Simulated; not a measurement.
A plane-wave DFT run (scalar-relativistic PAW potentials unless the input names others): input and command.

```yaml
crystal:
  lattice:
    - [4.8183031057, 0.0, 0.0]
    - [0.0, 4.8183031057, 0.0]
    - [0.0, 0.0, 4.8183031057]
  atoms:
    - { symbol: Ir, position: [0.0, 0.5, 0.25] }
    - { symbol: Ir, position: [0.0, 0.5, 0.75] }
    - { symbol: Ir, position: [0.25, 0.0, 0.5] }
    - { symbol: Ir, position: [0.75, 0.0, 0.5] }
    - { symbol: Ir, position: [0.5, 0.75, 0.0] }
    - { symbol: Ir, position: [0.5, 0.25, 0.0] }
    - { symbol: C, position: [0.0, 0.0, 0.0] }
    - { symbol: C, position: [0.5, 0.5, 0.5] }
basis:
  ecutwfc: "51.4 Ry"
kpoints:
  mp_grid: { grid: [8, 8, 8] }
hamiltonian:
  xc: pbe
scf:
  occupations: { method: tetrahedron_uncorrected }
output:
  forces: true
  eigenvalues: true
  stress: true
```

```bash
dft run input.yaml --threads 1 --pin off --max-ram 2560MiB --backend cpu --events-out ev --progress --plain --runs-dir out
```

Abridged log:
```
Pseudopotentials: kind: paw
Pseudopotential: Ir, paw, valence charge 17, recommended cutoff 420 eV (normal)
Pseudopotential: C, paw, valence charge 4, recommended cutoff 420 eV (normal)
Functional definition: PBE
Crystal: 8 atoms, lattice volume = 111.862 Å³
Basis set: ecut = 699.33262652 eV, 4697 PW (Γ), exchange–correlation on 90×90×90 points (8 copies of the dense FFT grid, shifted against one another)
Bands: 66, of which v1, the nominal top of the filled ones, is band 55 counted from 1 (54 counted from 0)
Symmetry: 48 space group operations
Space group: Pm-3n (ITA 223), of the structure as read, at distance tolerance 4.8e-5 Å
k-points: 35 of 512
Initial density: superposition of atomic densities (neutral atoms: chi_scale 0, normalization atom), corrected by the library's trained network
Initial wavefunctions: pseudopotential atomic-orbital guess
Functional: x = pbe(κ = 0.804, μ = 0.21951497), c = pbe(β = 0.06672455)
SCF iter   1: F=—  HF=-72097.646052 eV  |F-HF|=—  |Δ(HF+E_count)|=         —  Δρ=1.46e-2  dr2=2.48e-1  ethr=1.77e-3  ⟨swp⟩=5.4  Hψ=7023  notcnv=0  defer=5
SCF iter   2: F=—  HF=-72097.610761 eV  |F-HF|=—  |Δ(HF+E_count)|=   3.53e-2  Δρ=6.53e-3  dr2=1.29e-2  ethr=2.26e-4  ⟨swp⟩=2.0  Hψ=2907  notcnv=0  defer=80
SCF iter   3: F=—  HF=-72097.610144 eV  |F-HF|=—  |Δ(HF+E_count)|=   6.17e-4  Δρ=2.97e-3  dr2=2.95e-3  ethr=1.18e-5  ⟨swp⟩=2.9  Hψ=3347  notcnv=0  defer=80
SCF iter   4: F=—  HF=-72097.609939 eV  |F-HF|=—  |Δ(HF+E_count)|=   2.04e-4  Δρ=2.90e-4  dr2=6.49e-5  ethr=2.69e-6  ⟨swp⟩=2.1  Hψ=3430  notcnv=0  defer=80
SCF iter   5: F=—  HF=-72097.609814 eV  |F-HF|=—  |Δ(HF+E_count)|=   1.26e-4  Δρ=8.08e-5  dr2=7.98e-6  ethr=5.90e-8  ⟨swp⟩=2.4  Hψ=3552  notcnv=0  defer=80
SCF iter   6: F=-72097.609813 eV  HF=-72097.609813 eV  |F-HF|=2.25e-8  |Δ(HF+E_count)|=   1.18e-6  Δρ=1.29e-5  dr2=8.65e-8  ethr=9.09e-11  ⟨swp⟩=5.1  Hψ=9965  notcnv=0
SCF 1 converged in 6 iterations: F = -72097.609813 eV  dr2 = 8.65e-8
SCF converged after 6 iterations
Free energy (F): -72097.609813 eV
Harris-Foulkes:  -72097.609813 eV  (|F-HF|=2.25e-8)
Internal energy: -72097.607228 eV  (E = F + TS)
E sigma→0 (E₀):  -72097.609813 eV
Entropy (-TS):   -0.002585 eV (-0.323 meV/atom)
Fermi energy:    20.364752 eV
--- Forces (eV/Å), atoms counted from 1 ---
  atom   1  Ir     0.00000000     0.00000000     0.00000000
  atom   2  Ir     0.00000000     0.00000000     0.00000000
  atom   3  Ir     0.00000000     0.00000000     0.00000000
  atom   4  Ir     0.00000000     0.00000000     0.00000000
  atom   5  Ir     0.00000000     0.00000000     0.00000000
  atom   6  Ir     0.00000000     0.00000000     0.00000000
  atom   7  C      0.00000000     0.00000000     0.00000000
  atom   8  C      0.00000000     0.00000000     0.00000000
--- Stress (GPa, compression-positive) ---
        0.107377       0.000000       0.000000
        0.000000       0.107377       0.000000
        0.000000       0.000000       0.107377
  P = ⅓ Tr σ = 0.1074 GPa (1.074 kbar)
```

Apart from outputs, empty bands and the relaxation, which only the reference makes, the input differs from a reference run on usual settings in basis.ecutwfc: 420 → "51.4 Ry"; scf.occupations.width: 0.1 → not typed; scf.occupations.method: "gaussian" → "tetrahedron_uncorrected". The reference, at the same geometry, ended its own course with pressure -0.01 GPa, largest force 0.000 eV/Å, no gap on the mesh. This run converged in 6 SCF iterations with an energy at zero smearing 7.49 meV/atom above the reference's, pressure 0.11 GPa, largest force 0.000 eV/Å, no gap on the mesh.

The run took 26 s on 1 thread of Arm Neoverse V2, on a shared host, peak memory 0.66 GiB.